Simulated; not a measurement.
Input

```yaml
crystal:
  lattice:
    - [3.7198249964, 0.0, 0.0]
    - [-1.8599124982, 3.2214629445, 0.0]
    - [0.0, 0.0, 6.0659538586]
  atoms:
    - { symbol: Tm, position: [0.3333333333, 0.6666666667, 0.25], spin: 1.159 }
    - { symbol: Tm, position: [0.6666666667, 0.3333333333, 0.75], spin: 1.159 }
hamiltonian:
  xc: blyp
  pseudopotentials:
    kind: paw
    paw:
      Tm: "pseudopotentials/Tm.paw"
basis:
  ecutwfc: 420
  fft_grid_basis: typed
kpoints:
  mp_grid: { grid: [13, 13, 7], shift: [0, 0, 0] }
magnetization:
  spin_polarized: true
scf:
  occupations: { method: fermi_dirac, width: 0.05 }
```

Terminal output

```
Warning: where this run starts from atoms, the 4f shell of Tm (site 0, from 0) starts with a moment of 1.50 μB, by Hund's first rule and in the place of the 1.16 μB that the deck gives it, the electrons of either spin spread evenly over its orbitals. The first iterations hold it so, then one of them chooses the order of the orbitals in the run's own bands; that SCF has its whole band count from the start. From atoms the spins of two such shells start parallel, and a state with them opposed can lie lower; the other sense is tried behind the close alone, where the run goes by scf.lower_state_search: standard or full and nothing bars that. To start from spheres of the given moment, with no order chosen, type scf.initial_density.shell_occupations: []
Warning: where this run starts from atoms, the 4f shell of Tm (site 1, from 0) starts with a moment of 1.50 μB, by Hund's first rule and in the place of the 1.16 μB that the deck gives it, the electrons of either spin spread evenly over its orbitals. The first iterations hold it so, then one of them chooses the order of the orbitals in the run's own bands; that SCF has its whole band count from the start. From atoms the spins of two such shells start parallel, and a state with them opposed can lie lower; the other sense is tried behind the close alone, where the run goes by scf.lower_state_search: standard or full and nothing bars that. To start from spheres of the given moment, with no order chosen, type scf.initial_density.shell_occupations: []
band count auto-derived: 30 (N_el = 46.0; filled up to band 23; 29 by the electrons, moments and atoms)
Engine: dft, x86_64-unknown-linux-gnu
Pseudopotentials: kind: paw
Pseudopotential: Tm, paw, valence charge 23, recommended cutoff 420 eV (normal) 
Functional definition: BLYP
  parameter beta = 0.0042
  parameter a = 0.04918
  parameter b = 0.132
  parameter c = 0.2533
  parameter d = 0.349
  exchange = b88_x(beta = beta)
  correlation = lyp_c(a = a, b = b, c = c, d = d)
Crystal: 2 atoms, lattice volume = 72.690 Å³
Basis set: ecut = 420 eV, 1389 PW (Γ), exchange–correlation on 50×50×90 points (8 copies of the dense FFT grid, shifted against one another)
Bands: 30, of which v1, the nominal top of the filled ones, is band 23 counted from 1 (22 counted from 0)
Symmetry: 24 space group operations
Space group: P63/mmc (ITA 194), of the structure as read, at distance tolerance 4.2e-5 Å
Magnetic group: BNS 194.263 (UNI 1493), of the structure as read, at distance tolerance 4.2e-5 Å
k-points: 84 of 1183
Non-local potential: Tm, projectors of the file, l = 0: 3, l = 1: 2, l = 2: 2, l = 3: 3
PAW form: soft (Blöchl's): semilocal exchange-correlation on the pseudo side does not see the compensation charge
PAW frozen core: Tm, regenerated for the run's functional, and the local potential with it (the file was generated under x = pbe(κ = 0.804, μ = 0.2195149727645171), c = pbe(β = 0.06672455060314922))
PAW one-centre angular grid: Tm, 590 points (default); XC on 64 Gauss nodes
Initial density: superposition of atomic densities (chi_scale 0.1, normalization cell)
Initial wavefunctions: pseudopotential atomic-orbital guess
Functional: x = b88, c = lyp
SCF iter   1: F=—  HF=-25869.125203 eV  |F-HF|=—  |Δ(HF+E_count)|=         —  Δρ=1.59e-2 (↑1.59e-2 ↓5.80e-3)  dr2=9.11e-2  dr2_m=7.08e-2  M=2.626 μB ∫|m|=2.800 μB  β_m=0.30  ethr=3.10e-3  ⟨swp⟩=5.2  Hψ=19704  notcnv=0  defer=7
...
SCF iter  12: F=—  HF=-25869.182995 eV  |F-HF|=—  |Δ(HF+E_count)|=   4.75e-4  Δρ=1.28e-4 (↑4.66e-5 ↓1.28e-4)  dr2=1.49e-5  dr2_m=1.65e-6  M=2.281 μB ∫|m|=2.653 μB  β_m=0.85  ethr=6.29e-8  ⟨swp⟩=3.0  Hψ=50428  notcnv=0  defer=126
SCF iter  13: F=—  HF=-25869.183008 eV  |F-HF|=—  |Δ(HF+E_count)|=   1.35e-5  Δρ=1.07e-4 (↑2.48e-5 ↓1.07e-4)  dr2=7.90e-6  dr2_m=1.47e-6  M=2.281 μB ∫|m|=2.653 μB  β_m=0.93  ethr=3.23e-8  ⟨swp⟩=2.9  Hψ=35397  notcnv=0  defer=124
SCF iter  14: F=—  HF=-25869.183025 eV  |F-HF|=—  |Δ(HF+E_count)|=   1.65e-5  Δρ=1.69e-5 (↑5.98e-6 ↓1.69e-5)  dr2=1.37e-7  dr2_m=4.84e-8  M=2.283 μB ∫|m|=2.656 μB  β_m=0.96  ethr=1.72e-8  ⟨swp⟩=3.2  Hψ=43813  notcnv=0  defer=124
SCF iter  15: F=—  HF=-25869.183026 eV  |F-HF|=—  |Δ(HF+E_count)|=   9.40e-7  Δρ=1.02e-5 (↑3.33e-6 ↓1.02e-5)  dr2=1.88e-8  dr2_m=2.68e-8  M=2.283 μB ∫|m|=2.656 μB  β_m=0.98  ethr=2.99e-10  ⟨swp⟩=3.3  Hψ=51032  notcnv=0  defer=115
SCF iter  16: F=—  HF=-25869.183026 eV  |F-HF|=—  |Δ(HF+E_count)|=   1.86e-7  Δρ=2.23e-6 (↑8.05e-7 ↓2.23e-6)  dr2=2.54e-9  dr2_m=8.70e-10  M=2.283 μB ∫|m|=2.656 μB  β_m=0.99  ethr=4.09e-11  ⟨swp⟩=3.2  Hψ=49543  notcnv=0  defer=115
SCF iter  17: F=—  HF=-25869.183026 eV  |F-HF|=—  |Δ(HF+E_count)|=   1.75e-8  Δρ=2.44e-6 (↑4.68e-7 ↓2.44e-6)  dr2=2.64e-9  dr2_m=8.13e-10  M=2.283 μB ∫|m|=2.656 μB  β_m=1.00  ethr=5.53e-12  ⟨swp⟩=2.5  Hψ=39962  notcnv=0  defer=115
SCF iter  18: F=-25869.183026 eV  HF=-25869.183026 eV  |F-HF|=1.43e-8  |Δ(HF+E_count)|=   3.62e-8  Δρ=7.81e-6 (↑3.50e-7 ↓7.81e-6)  dr2=1.40e-8  dr2_m=1.02e-8  M=2.283 μB ∫|m|=2.656 μB  ethr=5.53e-12  ⟨swp⟩=4.1  Hψ=88854  notcnv=0
SCF 2 converged in 18 iterations: F = -25869.183026 eV  dr2 = 1.40e-8
SCF converged after 18 iterations
Magnetization: 2.2828 μB (24.1414 up, 21.8586 down)
Absolute magnetization: 2.6396 μB (∫|ρ↑−ρ↓|, with the PAW one-centre terms)
Spin contamination: 0.1555 ħ² per cell (⟨S²⟩ above its minimum at these occupations)
Per-site moments (μB) at R_I (Å): [(1.187888821629849, 1.5329975790309318), (1.1878888216298498, 1.5329975790309318)]
Free energy (F): -25869.183026 eV
Harris-Foulkes:  -25869.183026 eV  (|F-HF|=1.43e-8)
Internal energy: -25869.090390 eV  (E = F + TS)
E sigma→0 (E₀):  -25869.136708 eV
Entropy (-TS):   -0.092636 eV (-46.318 meV/atom)
Fermi energy:    10.630425 eV
--- Per-component energies (eV) ---
  E_band       = -26.652539
  E_kinetic    = 700.853843
  E_local      = -12780.226699  (includes V_loc(G=0)·N_el)
  E_nonlocal   = 2990.693309
  E_hartree    = 5376.176384
  E_xc         = -324.895785
  E_vxc        = -381.118543  (∫ρ·V_xc dr)
  E_paw        = -15190.054980  (= ΣΔE_a)
  E_vpaw       = -1309.196938  (= ΣTr[D̂ρ^β])
  E_aug_tail   = 0.000049  (compensation charges beyond the density's cutoff)
  E_ewald      = -6641.730180
  E_core_change = 0.093668  (= ΣΔE_core)
  E_smearing   = -0.092636  (= −TS)
  E_closure    = -0.000000  (closes the sum)
  Σ components = -25869.183026   (vs F -25869.183026, Δ=0.00e0)
--- Band table (eV; the first three rows and the last of 644) ---
  k-point 0 ↑: bands = ["-39.9618", "-39.9432", "-13.4444", "-13.1464", "-13.1262", "-13.0975", "-13.0917", "-13.0774", "5.6609", "8.5243", "8.5415", "8.8324", "9.3706", "9.3940", "9.3983", "9.4418", "9.4516", "9.4572", "9.4642", "9.4762", "9.4994", "9.5119", "9.6273", "9.6368", "11.2127", "13.0961", "13.1858", "13.1929", "13.6447", "13.7462"]
  k-point 1 ↑: bands = ["-39.9609", "-39.9441", "-13.4276", "-13.1440", "-13.1238", "-13.1099", "-13.1000", "-13.0799", "5.7804", "8.5253", "8.5408", "8.6140", "9.3678", "9.3870", "9.3999", "9.4388", "9.4541", "9.4560", "9.4589", "9.4828", "9.4979", "9.5149", "9.6278", "9.6369", "11.2868", "13.0456", "13.0677", "13.1306", "13.5529", "13.6501"]
  k-point 2 ↑: bands = ["-39.9583", "-39.9467", "-13.3802", "-13.1604", "-13.1373", "-13.1170", "-13.1068", "-13.0867", "6.1283", "8.0508", "8.5282", "8.5389", "9.3638", "9.3735", "9.4120", "9.4348", "9.4485", "9.4495", "9.4626", "9.4930", "9.4963", "9.5187", "9.6295", "9.6365", "11.5098", "12.7353", "12.9847", "13.0646", "13.3460", "13.4352"]
  k-point 321 ↓: bands = ["-39.4319", "-39.4306", "-13.0950", "-13.0806", "-12.8657", "-12.8434", "-12.8283", "-12.8089", "9.1988", "9.4077", "9.9577", "9.9595", "9.9824", "9.9879", "10.0470", "10.0549", "10.3996", "10.4019", "10.4658", "10.4669", "10.5273", "10.5319", "10.7039", "10.7210", "11.1304", "11.1565", "12.1275", "12.2544", "13.9061", "14.5263"]
```

Open f shells have many self-consistent states, so the state found may not be the lowest.

Time and hardware: the run behind this (2 atoms in its input) needed 91 s of wall time on 4 threads (processor not recorded). The program was a development build.
